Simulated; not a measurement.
All numbers below come from an electronic-structure code, DFT PBE, scalar-relativistic, plane waves, PAW. Settings: cutoff 420 eV, Γ-centred meshes spaced at most about 0.3 Å⁻¹, and about 0.25 Å⁻¹ or finer for metals (2π included), Gaussian smearing. No spin polarisation.

These are static total energies at zero pressure.

Compare these two cells of Ta3W2, each relaxed at this level.

A.

```cif
data_structure
_symmetry_space_group_name_H-M 'I4/mmm'
_symmetry_Int_Tables_number 139
_cell_length_a 3.2555
_cell_length_b 3.2555
_cell_length_c 16.3099
_cell_angle_alpha 90.000
_cell_angle_beta 90.000
_cell_angle_gamma 90.000
_cell_volume 172.86
loop_
_atom_site_label
_atom_site_type_symbol
_atom_site_symmetry_multiplicity
_atom_site_Wyckoff_symbol
_atom_site_fract_x
_atom_site_fract_y
_atom_site_fract_z
_atom_site_occupancy
Ta1 Ta 4 e 0.50000 0.50000 0.30367 1
Ta2 Ta 2 a 0.00000 0.00000 0.00000 1
W1 W 4 e 0.00000 0.00000 0.40009 1
```

B.

```cif
data_structure
_symmetry_space_group_name_H-M 'I4/mmm'
_symmetry_Int_Tables_number 139
_cell_length_a 3.2364
_cell_length_b 3.2364
_cell_length_c 16.5216
_cell_angle_alpha 90.000
_cell_angle_beta 90.000
_cell_angle_gamma 90.000
_cell_volume 173.05
loop_
_atom_site_label
_atom_site_type_symbol
_atom_site_symmetry_multiplicity
_atom_site_Wyckoff_symbol
_atom_site_fract_x
_atom_site_fract_y
_atom_site_fract_z
_atom_site_occupancy
Ta1 Ta 4 e 0.50000 0.50000 0.39620 1
Ta2 Ta 2 b 0.50000 0.50000 0.00000 1
W1 W 4 e 0.50000 0.50000 0.20313 1
```

**Question.** Which placement of the atoms is lower in energy, and by how much?

**Answer.** A is lower, by 25 meV/atom. The two share one framework of sites and differ in which element sits where. A has Ta and W ordered on bcc sites, space group I4/mmm (No. 139), 17.3 Å³/atom and no gap on its mesh; B has Ta and W ordered on bcc sites, space group I4/mmm (No. 139), 17.3 Å³/atom and no gap. Counting all near atoms (those within 1.25 times the shortest distance at each site; a plus sign parts nearer from farther groups), A and B both have Ta 8+6, W 8+6. In A, Ta on a site of symmetry 4mm is surrounded by 4 W at 2.79 Å, 4 Ta at 2.89 Å, 5 Ta at 3.20–3.26 Å and 1 W at 3.32 Å; around Ta on a site of symmetry 4/mmm lie 8 W at 2.82 Å and 6 Ta at 3.20–3.26 Å; W has 8 Ta at 2.79–2.82 Å, 5 W at 3.26 Å and 1 Ta at 3.32 Å. In B, Ta on a site of symmetry 4mm is surrounded by 4 W at 2.82 Å, 4 Ta at 2.86 Å, 1 W at 3.19 Å, 4 Ta at 3.24 Å and 1 Ta at 3.43 Å; Ta on a site of symmetry 4/mmm is surrounded by 8 Ta at 2.86 Å, 4 Ta at 3.24 Å and 2 W at 3.36 Å; W has 4 W at 2.76 Å, 4 Ta at 2.82 Å, 2 Ta at 3.19–3.36 Å and 4 W at 3.24 Å. Both come from invented guesses.

For metals, differences of a few meV/atom aren't resolved. These runs have no spin–orbit coupling, which can matter for Ta and W.
